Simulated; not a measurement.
## Si(111) with SH on 25 % of the top atoms and H on the rest: bands and core levels

Aim: core-level components, unfolded bands and work function of Si(111) with SH on 25 % of the top atoms and H on the rest.

Method: DFT, PBE, plane-wave PAW, scalar-relativistic; PAW set soft_1.

## 1. Set-up

The cell holds 33 atoms: 8 H, 1 S and 24 Si. Its edges and angles: a = 7.679 Å, b = 7.679 Å, c = 24.924 Å, α = 90.0°, β = 90.0°, γ = 60.0°. It derives from Si. How the cell was made: terminated face; group: SH; share of top atoms: 0.25; rest: H; oxygen in back bonds: 0; lower face: H. Regions: ad, 5 atoms (1 S and 4 H); L1, 4 atoms (4 Si); L2, 4 atoms (4 Si); L3, 4 atoms (4 Si); mid, 4 atoms (4 Si); rest, 12 atoms (8 Si and 4 H). Vacuum lies along c.

## 2. Relaxing the atoms

The cut or typed positions aren't at rest, and spectra shift with geometry, so the relaxation comes first. 12 atoms are held to stand for the bulk. A dipole correction cancels the field between unlike faces.

Input file input.yaml:

```yaml
crystal:
  lattice:
    - [7.6791796437, 0.0, 0.0]
    - [3.8395898218, 6.6503646517, 0.0]
    - [0.0, 0.0, 24.9237769138]
  atoms:
    - { symbol: H, position: [0.169288916, 0.0, 0.719143691] }
    - { symbol: S, position: [0.0, 0.0, 0.707106992] }
    - { symbol: H, position: [0.5, 0.0, 0.677416468] }
    - { symbol: H, position: [0.0, 0.5, 0.677416468] }
    - { symbol: H, position: [0.5, 0.5, 0.677416468] }
    - { symbol: Si, position: [0.0, 0.0, 0.622448876] }
    - { symbol: Si, position: [0.5, 0.0, 0.622448876] }
    - { symbol: Si, position: [0.0, 0.5, 0.622448876] }
    - { symbol: Si, position: [0.5, 0.5, 0.622448876] }
    - { symbol: Si, position: [0.833333333, 0.333333333, 0.591002879] }
    - { symbol: Si, position: [0.333333333, 0.333333333, 0.591002879] }
    - { symbol: Si, position: [0.833333333, 0.833333333, 0.591002879] }
    - { symbol: Si, position: [0.333333333, 0.833333333, 0.591002879] }
    - { symbol: Si, position: [0.833333333, 0.333333333, 0.496664891] }
    - { symbol: Si, position: [0.333333333, 0.333333333, 0.496664891] }
    - { symbol: Si, position: [0.833333333, 0.833333333, 0.496664891] }
    - { symbol: Si, position: [0.333333333, 0.833333333, 0.496664891] }
    - { symbol: Si, position: [0.166666667, 0.166666667, 0.465218895] }
    - { symbol: Si, position: [0.666666667, 0.166666667, 0.465218895] }
    - { symbol: Si, position: [0.166666667, 0.666666667, 0.465218895] }
    - { symbol: Si, position: [0.666666667, 0.666666667, 0.465218895] }
    - { symbol: Si, position: [0.166666667, 0.166666667, 0.370880907] }
    - { symbol: Si, position: [0.666666667, 0.166666667, 0.370880907] }
    - { symbol: Si, position: [0.166666667, 0.666666667, 0.370880907] }
    - { symbol: Si, position: [0.666666667, 0.666666667, 0.370880907] }
    - { symbol: Si, position: [0.0, 0.0, 0.339434911] }
    - { symbol: Si, position: [0.5, 0.0, 0.339434911] }
    - { symbol: Si, position: [0.0, 0.5, 0.339434911] }
    - { symbol: Si, position: [0.5, 0.5, 0.339434911] }
    - { symbol: H, position: [0.0, 0.0, 0.280856309] }
    - { symbol: H, position: [0.5, 0.0, 0.280856309] }
    - { symbol: H, position: [0.0, 0.5, 0.280856309] }
    - { symbol: H, position: [0.5, 0.5, 0.280856309] }
kpoints:
  mp_grid: { grid: [3, 3, 1] }
scf:
  occupations: { method: fermi_dirac, width: 0.02 }
  n_extra_bands: 23
hamiltonian:
  xc: pbe
  pseudopotentials: { kind: paw, paw: { folder: soft_1 } }
output:
  forces: true
  write_potential: true
  volumetric_format: []
efield:
  axis: 3
  dipole_correction: true
relax:
  f_tol: 0.03
  max_steps: 70
  constraints: [{ sites: [21, 22, 23, 24, 25, 26, 27, 28, 29, 30, 31, 32] }]
```

Started as:

```sh
$ dft run input.yaml --threads 4 --pin off --max-ram 11264MiB --backend cpu --events-out ev --progress --plain --runs-dir out
```

Numbers of over 12 decimals in the logs are rounded to 6 here.

The program printed:

```text
scf.n_extra_bands = 23 over 55 filled bands (N_el = 110.0): the run solves 78 bands
Engine: dft, x86_64-unknown-linux-gnu
Pseudopotentials: kind: paw
Pseudopotential: H, paw, valence charge 1, recommended cutoff 420 eV (normal), soft_1/H.paw
Pseudopotential: S, paw, valence charge 6, recommended cutoff 420 eV (normal), soft_1/S.paw
Pseudopotential: Si, paw, valence charge 4, recommended cutoff 420 eV (normal), soft_1/Si.paw
Functional definition: PBE
  parameter kappa = 0.804
  parameter beta = 0.066725
  exchange = pbe_x(kappa = kappa, mu = beta*pi^2/3)
  correlation = pbe_c(beta = beta)
Crystal: 33 atoms, lattice volume = 1272.841 Å³
Basis set: ecut = 420 eV, 24809 PW (Γ), exchange–correlation on 108×108×360 points (8 copies of the dense FFT grid, shifted against one another)
Bands: 78, of which v1, the nominal top of the filled ones, is band 55 counted from 1 (54 counted from 0)
Symmetry: 1 space group operations
Space group: P1 (ITA 1), of the structure as read, at distance tolerance 1.1e-4 Å
k-points: 5 of 9 (time reversal used)
Non-local potential: H, projectors of the file, l = 0: 2, l = 1: 1
Non-local potential: S, projectors of the file, l = 0: 2, l = 1: 2, l = 2: 1
Non-local potential: Si, projectors of the file, l = 0: 2, l = 1: 2, l = 2: 1
PAW form: soft (Blöchl's): semilocal exchange-correlation on the pseudo side does not see the compensation charge
PAW one-centre angular grid: H, 110 points (default); XC on 64 Gauss nodes
PAW one-centre angular grid: S, 110 points (default); XC on 64 Gauss nodes
PAW one-centre angular grid: Si, 110 points (default); XC on 64 Gauss nodes
Initial density: superposition of atomic densities (neutral atoms: chi_scale 0, normalization atom)
Initial wavefunctions: pseudopotential atomic-orbital guess
Functional: x = pbe(κ = 0.804, μ = 0.219515), c = pbe(β = 0.066725)
SCF iter   1: F=—  HF=-16292.830390 eV  |F-HF|=—  |Δ(HF+E_count)|=         —  Δρ=3.97e-2  dr2=1.77e1  ethr=3.10e-3  p=0.000 e·Å  D=1.09e-6 V/Å  ΔV_dip=-0.00 eV  dr2_dipole=1.31e-3  V_vac-E_F(+/−)=6.31/6.31 eV  ⟨swp⟩=10.6  Hψ=2691  notcnv=0  defer=14
efield: sawtooth ramp at fractional position 0.9500 (placed from the atoms, in the widest stretch of the axis that holds none; the zero of the levels goes with the place), width 0.1000; the density the first Hamiltonian is built on has a dipole p = 0.000 e·Å; the dipole correction subtracts the counter field D = 1.09e-6 V/Å, which shifts the + side's vacuum level by -0.00 eV against the − side's; the planar-averaged density in the ramp window peaks in size at 1.8e-6 e/Å³
preconditioner: auto → Resta (q_TF=auto, 1.814 Å⁻¹)  ε∞=2.7  [insulator: Δε(μ)=1.400 eV  Ē_g=8.285 eV  σ=0.020 eV  W_gap=1.00  n_scr=134 (ndim 8)  ℏωp=10.9 eV  f_vac=0.481  D(μ)=0.00/eV (n_scr^D=0)  ε∞_Penn≈2.7  vacuum switching on, ρ_ref=5.0e-3 e/Å³]
SCF iter   2: F=—  HF=-16288.858357 eV  |F-HF|=—  |Δ(HF+E_count)|=    3.97e0  Δρ=1.95e-2  dr2=4.67e0  ethr=3.10e-3  p=0.029 e·Å  D=4.18e-3 V/Å  ΔV_dip=-0.10 eV  dr2_dipole=4.57e-5  V_vac-E_F(+/−)=5.53/5.63 eV  ⟨swp⟩=3.0  Hψ=715  notcnv=0  defer=80
SCF iter   3: F=—  HF=-16287.659375 eV  |F-HF|=—  |Δ(HF+E_count)|=    1.20e0  Δρ=2.37e-3  dr2=3.69e-1  ethr=3.10e-3  p=-0.008 e·Å  D=-1.10e-3 V/Å  ΔV_dip=0.03 eV  dr2_dipole=3.17e-4  V_vac-E_F(+/−)=4.13/4.10 eV  ⟨swp⟩=3.6  Hψ=632  notcnv=0  defer=80
SCF iter   4: F=—  HF=-16287.626277 eV  |F-HF|=—  |Δ(HF+E_count)|=   3.31e-2  Δρ=1.21e-3  dr2=3.04e-2  ethr=3.36e-4  p=-0.002 e·Å  D=-3.45e-4 V/Å  ΔV_dip=0.01 eV  dr2_dipole=4.73e-4  V_vac-E_F(+/−)=4.34/4.34 eV  ⟨swp⟩=4.4  Hψ=657  notcnv=0  defer=76
SCF iter   5: F=—  HF=-16287.636017 eV  |F-HF|=—  |Δ(HF+E_count)|=   9.74e-3  Δρ=3.13e-4  dr2=5.08e-3  ethr=2.76e-5  p=-0.036 e·Å  D=-5.09e-3 V/Å  ΔV_dip=0.13 eV  dr2_dipole=1.56e-3  V_vac-E_F(+/−)=4.29/4.17 eV  ⟨swp⟩=3.8  Hψ=625  notcnv=0  defer=76
SCF iter   6: F=—  HF=-16287.636173 eV  |F-HF|=—  |Δ(HF+E_count)|=   1.55e-4  Δρ=1.60e-4  dr2=2.43e-3  ethr=4.62e-6  p=-0.009 e·Å  D=-1.33e-3 V/Å  ΔV_dip=0.03 eV  dr2_dipole=1.11e-3  V_vac-E_F(+/−)=4.22/4.19 eV  ⟨swp⟩=3.6  Hψ=657  notcnv=0  defer=76
SCF iter   7: F=—  HF=-16287.635943 eV  |F-HF|=—  |Δ(HF+E_count)|=   2.30e-4  Δρ=6.17e-5  dr2=1.70e-4  ethr=2.21e-6  p=-0.020 e·Å  D=-2.79e-3 V/Å  ΔV_dip=0.07 eV  dr2_dipole=4.41e-5  V_vac-E_F(+/−)=4.23/4.16 eV  ⟨swp⟩=2.0  Hψ=388  notcnv=0  defer=76
SCF iter   8: F=-16287.635951 eV  HF=-16287.635957 eV  |F-HF|=5.31e-6  |Δ(HF+E_count)|=   1.42e-5  Δρ=1.95e-5  dr2=1.13e-5  ethr=2.05e-8  p=-0.022 e·Å  D=-3.08e-3 V/Å  ΔV_dip=0.08 eV  dr2_dipole=3.40e-6  V_vac-E_F(+/−)=4.24/4.16 eV  ⟨swp⟩=12.0  Hψ=3657  notcnv=0
SCF 1 converged in 8 iterations: F = -16287.635951 eV  dr2 = 1.13e-5
  greatest PAW one-centre occupation: 0.857 electrons in one spin orbital (limit 2), on the S atom at site 1 (counted from 0), in its partial waves of l = 0
relax step   1: F+E_penalty+E_count = -16287.63595145 eV  Δ(F+E_penalty+E_count) = +0.000e0 eV  max|allowed force component| = 2.920e0 eV/Å  Δτ_max = 0.0000 Å  (8 SCF iters, dr2 threshold 2.25e-5 eV, accepted)
Initial density: handed on by an earlier stage of this run
Initial wavefunctions: those handed on with the density
iter 1 solved again at ethr=1.42e-4 eV; its pass at ethr=3.10e-3 eV (dr2=1.56e-1 eV) is discarded
SCF iter   1: F=—  HF=-16288.144281 eV  |F-HF|=—  |Δ(HF+E_count)|=         —  Δρ=4.57e-3  dr2=1.56e-1  ethr=1.42e-4  p=-0.022 e·Å  D=-3.08e-3 V/Å  ΔV_dip=0.08 eV  dr2_dipole=9.65e-4  V_vac-E_F(+/−)=4.21/4.13 eV  ⟨swp⟩=2.2  Hψ=1596  notcnv=0  defer=76
efield: sawtooth ramp at fractional position 0.9500 (handed on by an earlier solve), width 0.1000; the density the first Hamiltonian is built on has a dipole p = -0.022 e·Å; the dipole correction subtracts the counter field D = -3.08e-3 V/Å, which shifts the + side's vacuum level by +0.08 eV against the − side's; the planar-averaged density in the ramp window peaks in size at 2.0e-6 e/Å³
preconditioner: auto → Resta (q_TF=auto, 1.814 Å⁻¹)  ε∞=2.9  [insulator: Δε(μ)=1.091 eV  Ē_g=8.011 eV  σ=0.020 eV  W_gap=1.00  n_scr=134 (ndim 8)  ℏωp=10.9 eV  f_vac=0.505  D(μ)=0.00/eV (n_scr^D=0)  ε∞_Penn≈2.9  vacuum switching on, ρ_ref=4.7e-3 e/Å³]
SCF iter   2: F=—  HF=-16288.122835 eV  |F-HF|=—  |Δ(HF+E_count)|=   2.14e-2  Δρ=2.33e-3  dr2=3.95e-2  ethr=1.42e-4  p=-0.046 e·Å  D=-6.54e-3 V/Å  ΔV_dip=0.16 eV  dr2_dipole=7.09e-5  V_vac-E_F(+/−)=4.28/4.12 eV  ⟨swp⟩=1.2  Hψ=315  notcnv=0  defer=76
[...]
SCF iter   5: F=—  HF=-16288.254161 eV  |F-HF|=—  |Δ(HF+E_count)|=   1.70e-6  Δρ=4.90e-6  dr2=2.19e-6  ethr=1.59e-8  p=-0.072 e·Å  D=-1.02e-2 V/Å  ΔV_dip=0.25 eV  dr2_dipole=9.16e-7  V_vac-E_F(+/−)=4.38/4.12 eV  ⟨swp⟩=2.0  Hψ=404  notcnv=0  defer=81
SCF iter   6: F=—  HF=-16288.254161 eV  |F-HF|=—  |Δ(HF+E_count)|=   1.05e-7  Δρ=1.81e-6  dr2=1.50e-7  ethr=1.99e-9  p=-0.072 e·Å  D=-1.02e-2 V/Å  ΔV_dip=0.25 eV  dr2_dipole=1.01e-10  V_vac-E_F(+/−)=4.38/4.12 eV  ⟨swp⟩=2.0  Hψ=428  notcnv=0  defer=81
SCF iter   7: F=-16288.254161 eV  HF=-16288.254161 eV  |F-HF|=1.66e-9  |Δ(HF+E_count)|=   3.24e-8  Δρ=7.69e-7  dr2=1.98e-8  ethr=9.09e-11  p=-0.072 e·Å  D=-1.02e-2 V/Å  ΔV_dip=0.25 eV  dr2_dipole=1.61e-9  V_vac-E_F(+/−)=4.38/4.12 eV  ⟨swp⟩=11.0  Hψ=2795  notcnv=0
SCF 10 converged in 7 iterations: F = -16288.254161 eV  dr2 = 1.98e-8
relax step  10: F+E_penalty+E_count = -16288.25416096 eV  Δ(F+E_penalty+E_count) = -9.052e-4 eV  max|allowed force component| = 9.842e-3 eV/Å  Δτ_max = 0.0271 Å  (7 SCF iters, accepted)
NSCF: frozen V_eff on 5 k-points
the band table was solved once a step of the walk had ended and its energy, with any forces and stress, was formed, with the checks that follow a solve (3014 applications of the Hamiltonian). They found nothing against the state; the energy, forces and stress were not computed again (output.eigenvalues in the input reference)
WARN: The output density's exchange-correlation potential varies sharply where the density is thin. Do not read a vacuum level from v_tot or v_xc, or from such a field of the output density. On a cell that repeats whose density bears no net charge and no dipole along the vacuum's axis use v_es (v_loc + v_h of the components); under efield.dipole_correction with no amplitude use v_es + v_field, which holds any externa [...]
SCF converged after 7 iterations
Free energy (F): -16288.254161 eV
Harris-Foulkes:  -16288.254161 eV  (|F-HF|=1.66e-9)
Internal energy: -16288.254161 eV  (E = F + TS)
E sigma→0 (E₀):  -16288.254161 eV
Fermi energy:    0.148109 eV
Dipole field:    D = -0.010248 V/Å  (p = -0.072088 e·Å, saw-weighted, corrected)
Work function:   Φ+ = 4.3780 eV   Φ− = 4.1226 eV
Levels:          The Fermi level and band energies are counted from a zero that moves with the ramp; work functions are not
--- Per-component energies (eV) ---
  E_band       = -597.083897
  E_kinetic    = 1186.006536
  E_local      = -29591.914762  (includes V_loc(G=0)·N_el)
  E_nonlocal   = 587.033604
  E_hartree    = 14295.760078
  E_xc         = -1510.856518
  E_vxc        = -1314.429813  (∫ρ·V_xc dr)
  E_paw        = -12892.300883  (= ΣΔE_a)
  E_vpaw       = -55.149333  (= ΣTr[D̂ρ^β])
  E_aug_tail   = -0.007003  (compensation charges beyond the density's cutoff)
  E_efield     = 0.000369  (sawtooth field / dipole correction)
  E_vefield    = -0.154020  (∫n·V_field dr)
  E_ewald      = 11638.024417
  E_smearing   = -0.000000  (= −TS)
  E_closure    = -0.000000  (closes the sum)
  Σ components = -16288.254161   (vs F -16288.254161, Δ=0.00e0)
--- Forces (eV/Å), atoms counted from 1 ---
  atom   1  H     -0.00161819     0.00173984    -0.00125200
  atom   2  S      0.00104197     0.00201901    -0.00639973
  atom   3  H      0.00151121    -0.00120266     0.00121545
  atom   4  H     -0.00036325     0.00490664    -0.00121695
  atom   5  H     -0.00052878     0.00180276    -0.00531139
  atom   6  Si     0.00315327    -0.00339619     0.00072795
  atom   7  Si    -0.00421078     0.00370767     0.00022749
  atom   8  Si     0.00142486    -0.00402817    -0.00130891
  atom   9  Si    -0.00275748     0.00245297    -0.00755677
  atom  10  Si     0.00207699    -0.00203886     0.00658951
  atom  11  Si    -0.00243241    -0.00591494    -0.00140445
  atom  12  Si     0.00081031     0.00562515     0.00897238
  atom  13  Si     0.00051154     0.00825740     0.00558604
  atom  14  Si    -0.00199357    -0.00453898    -0.00217631
  atom  15  Si     0.00284276     0.00781826     0.00198376
  atom  16  Si    -0.00561238    -0.00984247     0.00106337
  atom  17  Si     0.00396174    -0.00865585     0.00010887
  atom  18  Si    -0.00008811    -0.00205664     0.00627839
  atom  19  Si    -0.00041441    -0.00094863    -0.00072167
  atom  20  Si    -0.00026595    -0.00032328    -0.00520391
  atom  21  Si    -0.00010566     0.00615580     0.00270408
  atom  22  Si     0.00244338     0.00107973    -0.07847980
  atom  23  Si    -0.00350542    -0.00470688    -0.07242523
  atom  24  Si    -0.00642438    -0.00287586    -0.06906727
  atom  25  Si     0.01017101     0.00462105    -0.08142750
  atom  26  Si     0.00049492     0.00035461     0.85165014
  atom  27  Si     0.00025884    -0.00232815     0.84467933
  atom  28  Si    -0.00112113     0.00199694     0.84355933
  atom  29  Si    -0.00029566     0.00044672     0.85272279
  atom  30  H     -0.00005845    -0.00022194    -0.77311636
  atom  31  H     -0.00035026     0.00110792    -0.77393439
  atom  32  H      0.00043337    -0.00127384    -0.77410871
  atom  33  H      0.00099740     0.00025112    -0.77289900
  max |Σ_I F_I| component: 5.85e-5 eV/Å
--- Band table (eV; the first three rows and the last of 5) ---
  k-point 0: bands = [... 51 lower, -0.8649, -0.8305, -0.4188, -0.4011, 0.7079, 0.7149, 0.7155, 1.1858, ... 19 higher]
  k-point 1: bands = [... 51 lower, -1.6000, -1.4360, -1.3419, -0.8123, 0.8541, 1.4494, 1.5439, 1.6208, ... 19 higher]
  k-point 2: bands = [... 51 lower, -1.6100, -1.4334, -1.3363, -0.8109, 0.8556, 1.4517, 1.5405, 1.6205, ... 19 higher]
  k-point 4: bands = [... 51 lower, -1.7907, -1.6254, -1.5770, -1.4809, 1.8626, 2.1057, 2.1443, 2.1691, ... 19 higher]
--- Relaxed structure (10 steps of the walk, 9 accepted, 0 SCFs on fresh bases) ---
  F+E_penalty+E_count = -16288.25416096 eV   max|allowed force component| = 9.842e-3 eV/Å
  atoms:
    - { symbol: H, position: [0.095656, 0.080475, 0.719489] }
    - { symbol: S, position: [-0.011017, -0.013816, 0.710587] }
    - { symbol: H, position: [0.498150, -0.000722388, 0.683818] }
    - { symbol: H, position: [8.430315150553813e-5, 0.497218, 0.683906] }
    - { symbol: H, position: [0.500639, 0.499310, 0.684321] }
    - { symbol: Si, position: [-0.000115146, -0.00114742, 0.623518] }
    - { symbol: Si, position: [0.499016, -0.000699464, 0.623458] }
    - { symbol: Si, position: [6.625005214588864e-5, 0.498294, 0.623558] }
    - { symbol: Si, position: [0.500006, 0.498818, 0.624086] }
    - { symbol: Si, position: [0.832354, 0.332823, 0.592381] }
    - { symbol: Si, position: [0.333386, 0.332811, 0.592610] }
    - { symbol: Si, position: [0.832795, 0.831944, 0.592622] }
    - { symbol: Si, position: [0.333737, 0.831223, 0.592356] }
    - { symbol: Si, position: [0.833378, 0.333510, 0.497591] }
    - { symbol: Si, position: [0.333410, 0.333123, 0.497806] }
    - { symbol: Si, position: [0.833591, 0.833672, 0.497709] }
    - { symbol: Si, position: [0.333289, 0.833430, 0.497557] }
    - { symbol: Si, position: [0.166659, 0.166779, 0.465577] }
    - { symbol: Si, position: [0.666584, 0.166987, 0.465614] }
    - { symbol: Si, position: [0.166947, 0.666413, 0.465629] }
    - { symbol: Si, position: [0.666808, 0.666885, 0.465571] }
    - { symbol: Si, position: [0.166667, 0.166666667, 0.370881] }
    - { symbol: Si, position: [0.666667, 0.166666667, 0.370881] }
    - { symbol: Si, position: [0.166666667, 0.666666667, 0.370881] }
    - { symbol: Si, position: [0.666666667, 0.666666667, 0.370881] }
    - { symbol: Si, position: [0.0, 0.0, 0.339435] }
    - { symbol: Si, position: [0.5, 0.0, 0.339435] }
    - { symbol: Si, position: [0.0, 0.5, 0.339435] }
    - { symbol: Si, position: [0.5, 0.5, 0.339435] }
    - { symbol: H, position: [0.0, 0.0, 0.280856309] }
    - { symbol: H, position: [0.5, 0.0, 0.280856309] }
    - { symbol: H, position: [0.0, 0.5, 0.280856309] }
    - { symbol: H, position: [0.5, 0.5, 0.280856309] }
```

Run time: 74 s. Hardware: 4 threads of Intel Xeon Platinum 8559C (Emerald Rapids), shared host; peak memory 2.3 GiB.

Step by step:

```tsv
step	energy less that of the first step (eV)	largest force component (eV/Å)
1	0.0000	2.9199
2	-0.4846	1.1272
3	-0.5944	0.6108
4	-0.5710	0.4902
5	-0.6112	0.1588
6	-0.6144	0.0509
7	-0.6157	0.0332
8	-0.6164	0.2333
9	-0.6173	0.0521
10	-0.6182	0.0098
```

Relaxation step 4 was tried and not accepted.

The atoms that moved most (Å):

```tsv
atom	dx	dy	dz	length
H1	-0.256	0.535	0.009	0.594
S2	-0.138	-0.092	0.087	0.187
H5	0.002	-0.005	0.172	0.172
H4	-0.010	-0.019	0.162	0.163
H3	-0.017	-0.005	0.160	0.161
Si12	-0.009	-0.009	0.040	0.042
Si9	-0.004	-0.008	0.041	0.042
Si11	-0.002	-0.003	0.040	0.040
```

This step gave:

```yaml
free_energy: -16288.2542 eV
fermi_energy: 0.1481 eV
symmetry_operations: 1
gap_on_the_k_mesh: 1.109 eV
ionisation_potential_upper_face: 4.927 eV
upper_vacuum_level_less_the_lowest_empty_level_kohn_sham_affinity: 3.818 eV
ionisation_potential_lower_face: 4.672 eV
```

The relaxation ends 19 meV an atom lower, with a largest force component of 0.0098 eV/Å on the free atoms.

(Continued in part 2 of 3.)

[Logs are printed without paths, hosts, clocks, repeated set-up lines and the standing remarks that a program may print on its own settings, such as how far it seeks lower states.]

[Hosts, paths, dates, database ids (printed as entryN), source tags and the programs' standing remarks are cut or masked in the printed files.]

[Maps of the electrostatic potential energy from the program leave out the sawtooth potential of an applied field or a dipole correction, so their vacuum need not be flat; work functions include it.]
